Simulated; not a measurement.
The cell is ZnSnP2 as one 8-atom ordering (P-4m2) on the zincblende lattice; cell and atoms were relaxed with r2SCAN. The symmetry is P-4m2 (No. 115, tetragonal); conventional cell a = 4.051 Å, c = 11.210 Å, 23.00 Å³ an atom. Zn is surrounded by 4 P at 2.33–2.45 Å; P is surrounded by 4 Zn at 2.33 Å; P is surrounded by 2 Zn at 2.45 Å and 2 Sn at 2.49 Å; Sn is surrounded by 4 P at 2.49–2.59 Å; P is surrounded by 4 Sn at 2.59 Å.

```
Zn P Sn
1.0
     4.05142    0.00000    0.00000
     0.00000    4.05142    0.00000
     0.00000    0.00000   11.20970
Zn P Sn
2 4 2
Direct
  0.50000 0.00000 0.89771
  0.00000 0.50000 0.10229
  0.50000 0.50000 0.00000
  0.00000 0.00000 0.22550
  0.50000 0.50000 0.50000
  0.00000 0.00000 0.77450
  0.50000 0.00000 0.35534
  0.00000 0.50000 0.64466
```

3 runs of a PAW code on this cell differ in the functional (and in the settings that go with it). Levels are in eV from each run's valence top; v1 is the last filled band, c1 the first empty one.

Run A, mean stress +2.0 GPa (compression positive):

| point | v2 | v1 | c1 | c2 |
| --- | --- | --- | --- | --- |
| Γ | 0.00 | 0.00 | 0.04 | 0.33 |
| X | -0.58 | -0.25 | 0.09 | 0.33 |
| M | -1.94 | -1.71 | 0.38 | 0.76 |

Run B, mean stress +0.5 GPa (compression positive):

| point | v2 | v1 | c1 | c2 |
| --- | --- | --- | --- | --- |
| Γ | 0.00 | 0.00 | 0.64 | 0.76 |
| X | -0.58 | -0.20 | 0.63 | 0.93 |
| M | -2.13 | -1.74 | 0.82 | 1.31 |

Run C, mean stress 0.0 GPa (compression positive):

| point | v2 | v1 | c1 | c2 |
| --- | --- | --- | --- | --- |
| Γ | 0.00 | 0.00 | 0.28 | 0.45 |
| X | -0.59 | -0.22 | 0.28 | 0.53 |
| M | -2.02 | -1.75 | 0.51 | 0.90 |

Q: Match the runs to PBE, r2SCAN, HSE06.

A: A is PBE, B is HSE06, C is r2SCAN. In order of the gap: PBE 0.04, r2SCAN 0.28, HSE06 0.63 eV. The stress vanishes for r2SCAN, which relaxed the cell.

All values are calculated for a non-magnetic cell, which may be hypothetical.

No spin-orbit coupling is included; it can move band edges with weight on the heavy atoms by tenths of an eV.

The program warns that its thresholds are loose for a hybrid's stress.

Gaps or overlaps of about a tenth of an eV are at the limit of these meshes: between the points read a gap can be smaller or closed.

The meshes of the hybrids are coarse, so their gaps aren't converged to the digits shown.

Wall times with 8 atoms in the input: r2SCAN single point, 13 s on 2 threads; PBE band structure, 20 s on 2 threads; PBE relaxation, 55 s on 2 threads; HSE06 single point, 60 s on one NVIDIA H100 GPU, with 2 threads; r2SCAN relaxation, 62 s on 2 threads. They ran on 2 threads of AMD EPYC 7R13 (Zen 3), plus one NVIDIA H100 GPU for one of the runs. Launch command of the longest: `dft run input.yaml --threads 2 --pin off --max-ram 20275MiB --backend cpu --events-out ev --progress --plain --runs-dir out`. Each time covers all that its run computed. The hosts were shared with other jobs. The program was a development build.
